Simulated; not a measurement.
# ZnSe: a single-point run

Aim: a sound single-point run of ZnSe. The structure is shown as the input types it. The cell is built on a prototype (honeycomb monolayer) and needn't be the phase found in nature.

Method: density functional or hybrid calculation with the settings of its input, plane waves (as first typed).

## Step 1: Starting point

It takes space group P-6m2 (No. 187, hexagonal). The conventional cell has a = 4.054 Å, b = 4.054 Å, c = 24.600 Å, α = 90.00°, β = 90.00°, γ = 120.00°. Zn (site symmetry -6m2) has 3 Se at 2.34 Å as nearest neighbours. Se (site symmetry -6m2) has 3 Zn at 2.34 Å as nearest neighbours.

Coordinates:

```cif
data_structure
_symmetry_space_group_name_H-M 'P 1'
_symmetry_Int_Tables_number 1
_cell_length_a 4.0543
_cell_length_b 4.0543
_cell_length_c 24.6000
_cell_angle_alpha 90.000
_cell_angle_beta 90.000
_cell_angle_gamma 120.000
_cell_volume 350.18
loop_
_atom_site_label
_atom_site_type_symbol
_atom_site_fract_x
_atom_site_fract_y
_atom_site_fract_z
_atom_site_occupancy
Zn1 Zn 0.33333 0.66667 0.33328 1
Se1 Se 0.66667 0.33333 0.33339 1
```

## Step 2: Input and run

input.yaml reads:

```yaml
crystal:
  lattice:
    - [4.0542776834, 0.0, 0.0]
    - [-2.0271388417, 3.5111074679, 0.0]
    - [0.0, 0.0, 24.6]
  atoms:
    - { symbol: Zn, position: [0.3333333333, 0.6666666667, 0.3332776557] }
    - { symbol: Se, position: [0.6666666667, 0.3333333333, 0.333389011] }
  periodic: [true, true, false]
kpoints:
  mp_grid: { grid: [6, 6, 1] }
hamiltonian:
  xc: r2scan
scf:
  occupations: { method: fixed }
  n_extra_bands: 4
  convergence: { dr2_threshold: 1.0 }
  max_iter: 92
output:
  forces: true
  stress: true
  eigenvalues: true
```

Run with:

```bash
> dft run input.yaml --threads 4 --pin off --max-ram 4608MiB --backend cpu --events-out ev --progress --plain --runs-dir out
```

What happens when this is run?

The program finished normally, with warnings (force scf threshold loose, stress scf threshold loose). Its log warns: «scf.convergence.dr2_threshold = 1e0 eV is looser than this run's default, which is 1e-7 eV or tighter. The error in the forces grows as the threshold's square root ...»

The threshold asked is loose, but the program put off the close and ended at dr2 = 3.1e-7, so little accuracy was lost here.

Run again and compare: delete scf.convergence.dr2_threshold (the default then holds).

Timing: of two timed runs behind this (inputs of 2 atoms), the shorter took 7.9 s of wall time and the longer 9.2 s, on 4 threads of Arm Neoverse N1. Of these: r2SCAN single point, 7.9 s. The hosts were shared with other jobs. The program was a development build.
